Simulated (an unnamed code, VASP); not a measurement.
**Two plane-wave programs on SnTe**

```
Sn Te
1.0
     4.67496    0.00000    0.00000
     0.00000    4.54471    0.00000
     0.00000    0.00000   30.00000
Sn Te
2 2
Direct
  0.05651 0.25000 0.54554
  0.55651 0.75000 0.45446
  0.50349 0.75000 0.55177
  0.00349 0.25000 0.44823
```

The cell was built by a generator and needn't be a form met in nature.

Alike in both runs: functional PBE; dispersion D3(BJ); k mesh 6 × 6 × 1; occupations gaussian, width 0.02 eV; no spin polarisation.

The unnamed code relaxed the structure, and its values are those at the end. VASP's run is a single point on that final structure, the one shown.

|  | VASP | unnamed code |
| --- | --- | --- |
| version | VASP 6.6.1 | unnamed code |
| potentials or method | VASP PAW PBE potentials, release 64 (Sn_d, Te) | scalar-relativistic, plane waves, PAW |
| plane-wave cutoff (eV) | 520 | 420 |
| valence electrons in the cell | 40 | 60 |

|  | VASP | unnamed code | unnamed code less VASP |
| --- | --- | --- | --- |
| gap on the k mesh at the Fermi level (eV) | 1.32 | 1.32 | +0.007 |
| least direct gap on the mesh (eV) | 1.39 | 1.39 | +0.007 |
| rms of the force components (eV/Å) | 0.006 | 0.001 | -0.0055 |

The two sets of potentials don't hold the same shells in valence.

Caveats: spin-orbit coupling is left out, which moves the levels of the heavy elements.

How long it took:

- unnamed code: 5.2 min of wall time on 2 threads of an Arm Neoverse N1, started by `dft run input.yaml --threads 2 --pin off --max-ram 5120MiB --backend cpu --events-out ev --progress --plain --runs-dir out`.

Each run was timed once on a shared host, so it is rough. The unnamed code's time covers its whole relaxation, of 9 steps. The unnamed code was a development build.
